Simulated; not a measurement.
The calculation used DFT PBE, scalar-relativistic, plane waves, PAW. All cells share a 420 eV cutoff and Γ-centred k meshes spaced at most about 0.3 Å⁻¹ (about 0.25 or finer for metals, 2π included). No spin polarisation.

Temperature and zero-point effects are left out.

Problem. Order these relaxed structures of CsCuAg₃ by energy, lowest first, with the energy over the lowest of them.
A.

```
Cs Cu Ag
1.0
     5.47218    0.00000    0.00000
    -2.73609    4.73905    0.00000
     0.00000    0.00000    6.48158
Cs Cu Ag
1 1 3
Direct
  0.00000 0.00000 0.00000
  0.00000 0.00000 0.50000
  0.50000 0.00000 0.50000
  0.00000 0.50000 0.50000
  0.50000 0.50000 0.50000
```

B.

```
Cs Cu Ag
1.0
     5.84298    0.00000    0.00000
    -2.92149    5.06017    0.00000
     0.00000    0.00000    4.32970
Cs Cu Ag
1 1 3
Direct
  0.66667 0.33333 0.00000
  0.33333 0.66667 0.00000
  0.16518 0.33035 0.50000
  0.66965 0.83482 0.50000
  0.16518 0.83482 0.50000
```

Solution. A (0 meV/atom), B (102 meV/atom). Forms: A P6/mmm; B P-6m2. Counting all near atoms (those within 1.25 times the shortest distance at each site; a plus sign parts nearer from farther groups): A has Cs 2, Cu 6+2, Ag 6; B has Cs 15, Cu 6+3, Ag 6. Both come from invented guesses. Even the lowest of the cells shown lies +0.13 eV/atom against the elements.

Cells relaxed within their symmetry can be saddle points. Some structure types and database cells were kept out of the candidates from the start, so a known form may be missing.
